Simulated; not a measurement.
This TaSe₂ structure is the end of a relaxation. The cell was found from a structure generator's guess, not taken from experiment.

These are results of an electronic-structure code, DFT PBE+D3(BJ), scalar-relativistic, plane waves, PAW, not measurements. Cutoff 420 eV, Γ-centred mesh, Gaussian smearing, no spin polarisation.

```yaml
crystal:
  lattice:
    - [3.42374, 0.00000, 0.00000]
    - [-1.71187, 2.96505, 0.00000]
    - [0.00000, 0.00000, 6.82876]
  atoms:
    - { symbol: Ta, position: [0.00000, 0.00000, 0.00000] }
    - { symbol: Se, position: [0.66667, 0.33333, 0.24627] }
    - { symbol: Se, position: [0.66667, 0.33333, 0.75373] }
```

Formation energies are uncorrected and refer to the elements' standard structures at the same level.

Task: Find its symmetry and describe it.

Result: P-6m2 (No. 187). Conventional cell: a = 3.424 Å, c = 6.829 Å. Ta is surrounded by 6 Se at 2.60 Å; Se has 3 Ta at 2.60 Å.

Task: How far does it lie from the elements in energy?

Result: −0.77 eV/atom. A negative formation energy is needed for stability but isn't enough: competing phases decide.

Task: Is it a metal?

Result: Yes, bands cross the Fermi level on the 15×15×8 mesh.

The last run used a 15×15×8 mesh (in the run's order of axes) for its 3-atom cell and Gaussian smearing of 0.10 eV. Spin–orbit coupling, which can matter for Ta, is left out. An odd number of electrons in the primitive cell allows no gap without spin; a larger cell or a magnetic state could open one. The cell is a metal run without spin; a magnetic state may lie lower. A structure relaxed within its symmetry needn't be a true minimum.

Wall time of the runs with 3 atoms in the input, where recorded: PBE+D3(BJ) single point, 3.1 s; PBE+D3(BJ) cell relaxation (2 runs), 25 to 89 s each. They ran on one thread of Arm Neoverse V2. Launch command: `dft run input.yaml --threads 1 --pin off --max-ram 2048MiB --backend cpu --events-out ev --progress --plain --runs-dir out`. The times give a sense of scale, and aren't a controlled comparison. The hosts were shared, and the program was a development build.
